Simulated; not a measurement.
**Gradients and hyperfine constants around a point defect in SiC with La replacing Si**

Defect: La replacing Si, neutral cell, 48 atoms; a supercell of SiC (wurtzite type, P6_3mc) built from an entry of the Crystallography Open Database (COD), with the ions relaxed around the defect (PBE).

```cif
data_structure
_symmetry_space_group_name_H-M 'P 1'
_symmetry_Int_Tables_number 1
_cell_length_a 6.1520
_cell_length_b 9.2280
_cell_length_c 10.0960
_cell_angle_alpha 90.000
_cell_angle_beta 90.000
_cell_angle_gamma 120.000
_cell_volume 496.37
loop_
_atom_site_label
_atom_site_type_symbol
_atom_site_fract_x
_atom_site_fract_y
_atom_site_fract_z
_atom_site_occupancy
La1 La 0.15334 0.20510 0.99871 1
Si2 Si 0.16772 0.22317 0.50296 1
Si3 Si 0.16772 0.55385 0.00278 1
Si4 Si 0.16644 0.55735 0.50274 1
Si5 Si 0.17337 0.88421 0.00189 1
Si6 Si 0.16664 0.88676 0.50172 1
Si7 Si 0.67138 0.22961 0.00637 1
Si8 Si 0.66931 0.22543 0.50206 1
Si9 Si 0.67528 0.56566 0.00127 1
Si10 Si 0.67217 0.55894 0.50309 1
Si11 Si 0.64706 0.87958 0.00059 1
Si12 Si 0.66321 0.88582 0.50203 1
Si13 Si 0.33624 0.11337 0.26222 1
Si14 Si 0.34092 0.10634 0.74295 1
Si15 Si 0.33798 0.44901 0.26075 1
Si16 Si 0.34059 0.45198 0.74973 1
Si17 Si 0.33532 0.78001 0.25130 1
Si18 Si 0.32951 0.77412 0.75264 1
Si19 Si 0.83412 0.11315 0.26189 1
Si20 Si 0.81802 0.10566 0.74310 1
Si21 Si 0.83683 0.44882 0.25229 1
Si22 Si 0.83452 0.44519 0.75198 1
Si23 Si 0.83568 0.78079 0.25102 1
Si24 Si 0.83501 0.77875 0.75163 1
C25 C 0.17000 0.22620 0.22774 1
C26 C 0.16539 0.22052 0.69712 1
C27 C 0.16973 0.55673 0.19081 1
C28 C 0.16361 0.55502 0.68826 1
C29 C 0.17067 0.89408 0.18967 1
C30 C 0.16452 0.88435 0.68686 1
C31 C 0.66884 0.22491 0.19303 1
C32 C 0.67086 0.22766 0.68464 1
C33 C 0.66852 0.55868 0.18971 1
C34 C 0.67289 0.55760 0.68914 1
C35 C 0.67021 0.89355 0.18894 1
C36 C 0.66099 0.88288 0.68747 1
C37 C 0.33645 0.10945 0.44738 1
C38 C 0.37912 0.08566 0.92134 1
C39 C 0.33900 0.45027 0.44765 1
C40 C 0.36643 0.48140 0.92902 1
C41 C 0.33309 0.77764 0.43786 1
C42 C 0.31855 0.76634 0.94042 1
C43 C 0.82788 0.10893 0.44735 1
C44 C 0.74689 0.08348 0.92131 1
C45 C 0.83475 0.44625 0.43833 1
C46 C 0.83406 0.44628 0.94061 1
C47 C 0.83541 0.77977 0.43797 1
C48 C 0.84551 0.79029 0.93967 1
```

Atoms are numbered from 1 in the order listed; like atoms form one site, named after its first atom.

The defect sits at fractional position (0.1533, 0.2051, 0.9987).

Computed with an electronic-structure code: DFT, r2SCAN, plane waves and PAW, scalar-relativistic, collinear spin, 500 eV cutoff, Γ-centred 4×3×2 k-points, Fermi–Dirac smearing 0.01 eV. Start moments as typed (μB): 1 on each La, none on the rest.

C_Q = eQV_zz/h, which is 24.18 MHz for Q = 1 b and V_zz = 10²¹ V/m²; η = (V_xx − V_yy)/V_zz.

Moments used: Q(139La) = 206.0 mb. A dash for C_Q marks nuclei without such a moment.

A_iso = (2μ₀/3) g_e μB g_N μN ρ_s(0)/(2S h), the Fermi-contact part, from the all-electron spin density at the nucleus; none is given for heavy atoms that carry spin.

The last gradient column comes from a run on the pure host: its own cell of 4 atoms at the same lattice, r2SCAN, 12×12×7 k-points, ions relaxed with PBE. Small differences can come from the two k-meshes.

(1) What gradients do the nuclei at and around the defect feel?

Results:

(1) The cell carries 1 unpaired electron (S = 1/2).

```tsv
site	atoms alike	distance (Å)	V_zz (10²¹ V/m²)	η	C_Q (MHz)	V_zz (η) in the pure host	m (μB)	A_iso (MHz)
La	1	0.00	-10.41	0.41	-51.9	Si 0.37 (0.00)	0.08	–
C38	1	2.30	1.33	0.40	–	0.20 (0.00)	0.22	104.3 (13C)
C44	1	2.31	1.29	0.33	–	0.20 (0.00)	0.22	102.4 (13C)
C40	1	2.32	-2.16	0.04	–	0.20 (0.00)	0.01	2.3 (13C)
C25	1	2.32	-2.58	0.08	–	0.20 (0.00)	0.00	1.6 (13C)
Si5	1	3.02	-1.81	0.46	–	0.37 (0.00)	0.00	15.7 (29Si)
C26	1	3.05	0.42	0.26	–	0.20 (0.00)	0.01	7.4 (13C)
Si11	1	3.06	-1.53	0.60	–	0.37 (0.00)	0.00	15.0 (29Si)
Si7	1	3.08	-1.90	0.88	–	0.37 (0.00)	0.00	9.2 (29Si)
Si10	1	5.96	0.38	0.97	–	0.37 (0.00)	0.00	-0.1 (29Si)
C41	1	6.39	0.28	0.56	–	0.20 (0.00)	0.00	0.1 (13C)
```

The nearest sites are listed, then the nearest (where missing) and the farthest of each element: 11 of 48 sites, with |V_zz| up to 2.33 on the others.

Against the pure host, among the host's own atoms, the gradient tensor moves most on C25 at 2.32 Å, by 2.78 along its most changed direction (V_zz from 0.20 to -2.58); on C41, the farthest listed (6.39 Å), it moves by 0.15. On C38, C44, C40, Si5, Si11, Si7 and Si10 the largest value lies along another axis than in the host, so the two V_zz can't be compared directly. On C25 the defect's part outweighs the host's, and V_zz turns sign along the same axis.

The impurity has 4 C at 2.30–2.32 Å; also 1 C at 3.05 Å.

The defect repeats with the cell of 48 atoms, so it feels its images. Si7, Si10 and C41 lie about as near to a second image as to the first, so V_zz and η there (zeros too) aren't those beside a lone defect. The program didn't check the stability of this electronic state in full, so a lower one may lie near. Without spin–orbit coupling (the program notes it for La) the gradients can shift by some per cent, and by up to a factor of two as the program warns. With a gap of 0.3 eV on this mesh, small gradients can still move by 0.1 × 10²¹ V/m² or more as the k-mesh gets denser. The cell keeps the host's lattice, and with the defect in it the r2SCAN pressure is 8 GPa. The run lost most of its start moments on La; a state with other moments may lie lower. Where η is near 1 the sign of V_zz means little. At these positions the forces reach 0.6 eV/Å with r2SCAN. Semilocal functionals spread defect spins too far and underestimate core polarisation.

Of two timed runs behind this (inputs of 4 to 48 atoms), the shorter took 21 s of wall time and the longer 6.4 min, on 1 to 4 threads of Arm Neoverse N1 or Arm Neoverse V2. Launch command of the longer: `dft run input.yaml --threads 4 --pin off --max-ram 10240MiB --backend cpu --events-out ev --progress --plain --runs-dir out`. The machines were shared, and the program was a development build.
